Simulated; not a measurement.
Theory: DFT PBE, scalar-relativistic, plane waves, PAW. All cells share a 420 eV cutoff and Γ-centred k meshes spaced at most about 0.3 Å⁻¹ (about 0.25 or finer for metals, 2π included). No spin polarisation.

Each guess is relaxed in cell and atoms at zero pressure, on a coarse mesh first where it starts far from rest and then on a converged one. The steps can't lower the symmetry of the start, but it can rise. Energies are static (0 K, no zero-point motion).

Two unrelaxed guesses for Zr₃MoF:

Guess 1. (collinear spin from parallel moments)

```yaml
crystal:
  lattice:
    - [2.89666, 0.00000, 0.00000]
    - [-1.44833, 2.50858, 0.00000]
    - [0.00000, 0.00000, 6.79402]
  atoms:
    - { symbol: Zr, position: [0.50000, 0.00000, 0.00000] }
    - { symbol: Zr, position: [0.00000, 0.50000, 0.00000] }
    - { symbol: Zr, position: [0.50000, 0.50000, 0.00000] }
    - { symbol: Mo, position: [0.00000, 0.00000, 0.00000] }
    - { symbol: F, position: [0.00000, 0.00000, 0.50000] }
```

Guess 2. (collinear spin from parallel moments)

```yaml
crystal:
  lattice:
    - [4.46998, 0.00000, 0.00000]
    - [0.00000, 4.46998, 0.00000]
    - [0.00000, 0.00000, 4.46998]
  atoms:
    - { symbol: Zr, position: [0.50000, 0.00000, 0.00000] }
    - { symbol: Zr, position: [0.00000, 0.50000, 0.00000] }
    - { symbol: Zr, position: [0.00000, 0.00000, 0.50000] }
    - { symbol: Mo, position: [0.00000, 0.00000, 0.00000] }
    - { symbol: F, position: [0.50000, 0.50000, 0.50000] }
```

Question: Do they relax into the same structure? If not, which is lower?

Answer: No. Guess 1 ends lower, by 192 meV/atom. Guess 1: P6/mmm at 9.9 Å³/atom → P6/mmm at 22.8 Å³/atom; Guess 2: Pm-3m at 17.9 Å³/atom → Pm-3m at 26.0 Å³/atom. Counting Mo or Zr atoms around F (for each partner element, those within 1.25 times its shortest distance or 1.15 times the sum of covalent radii, where it is the nearest in units of that sum or under 1.3; the shortest distance is added where it exceeds 1.18 times the sum of covalent radii), the end of guess 1 has F 2 and the end of guess 2 has F 12 from 3.6 Å. End of guess 1. Conventional cell: a = 5.797 Å, c = 3.925 Å. Around Zr lie 2 Mo at 2.90 Å and 4 Zr at 2.90 Å; around Mo lie 2 F at 1.96 Å and 6 Zr at 2.90 Å; around F lie 2 Mo at 1.96 Å. End of guess 2. Conventional cell: a = 5.064 Å. Zr has 2 Mo at 2.53 Å, 4 F at 3.58 Å and 8 Zr at 3.58 Å; Mo is surrounded by 6 Zr at 2.53 Å; F has 12 Zr at 3.58 Å (long against the sum of covalent radii).

Ends held by symmetry can be saddle points. Even the lowest of the cells shown lies +0.40 eV/atom against the elements. Some types were kept out of the candidates beforehand, so the set may lack a known form.
